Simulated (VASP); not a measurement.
# MgO: relaxation of the cell

MgO, Fm-3m (no. 225), 2 atoms in the cell. VdW-DF2; PAW potentials Mg, O (PBE set).

The cell is changed on purpose: volume scaled by 1.1.

What the run is for: cell; Relaxation passes: 3.

## Input

INCAR.step1:
```
SYSTEM = MgO
GGA = ML ; LUSE_VDW = .TRUE.
AGGAC = 0.0 ; ZAB_VDW = -1.8867
ISMEAR = 0 ; SIGMA = 0.03
LWAVE = .FALSE. ; LCHARG = .FALSE.
NSW = 80 ; PREC = Accurate
LASPH = .TRUE. ; LREAL = .FALSE.
ALGO = Normal ; EDIFF = 1E-7
NELM = 120 ; GGA_COMPAT = .FALSE.
IBRION = 2 ; ISIF = 3
EDIFFG = -0.002 ; NELMIN = 4
ENCUT = 840 ; EFERMI = MIDGAP
POTIM = 0.5
```

INCAR.step4, as INCAR.step1 but for:
```
- NSW = 80
- IBRION = 2
- ISIF = 3
- EDIFFG = -0.002
- NELMIN = 4
- POTIM = 0.5
+ ISIF = 2
```

KPOINTS:
```
Automatic mesh
0
Gamma
  11 11 11
  0 0 0
```

POSCAR.step1:
```
MgO
1.0
    0.0000000000      2.1646928398      2.1646928398
    2.1646928398      0.0000000000      2.1646928398
    2.1646928398      2.1646928398      0.0000000000
Mg O
1 1
Direct
    0.0000000000      0.0000000000      0.0000000000
    0.5000000000      0.5000000000      0.5000000000
```

Commands (each step's output is kept before the next begins):
```
cat potpaw_PBE.64/Mg/POTCAR potpaw_PBE.64/O/POTCAR > POTCAR
cp INCAR.step1 INCAR
cp POSCAR.step1 POSCAR
mpirun -np 1 vasp_std > vasp.out
cp CONTCAR POSCAR
mpirun -np 1 vasp_std > vasp.out
cp CONTCAR POSCAR
mpirun -np 1 vasp_std > vasp.out
cp CONTCAR POSCAR
cp INCAR.step4 INCAR
mpirun -np 1 vasp_std > vasp.out
```

## Result

- Volume (A^3): 19.527
- Pressure left (GPa): -0.03
- Ionic steps: 5
- SCF steps in all: 70

Ionic steps, the passes one after another, each with its plane waves set up anew:

| Step | Energy (eV) | Volume (A^3/atom) | Pressure (GPa) | SCF steps |
|---|---|---|---|---|
| 1 | -9.00568 | 10.1435 | -5.27 | 14 |
| 2 | -9.01756 | 9.6612 | 1.62 | 7 |
| 3 | -9.01859 | 9.7636 | 0.01 | 7 |
| 4 | -9.01805 | 9.7636 | -0.03 | 14 |
| 5 | -9.01805 | 9.7636 | -0.03 | 14 |

The volume after each pass is 9.7636, 9.7636, 9.7636 A^3/atom.

VASP 6.6.1 took 455 s on 1 core (Intel Xeon Platinum 8488C (Sapphire Rapids)), a shared host.
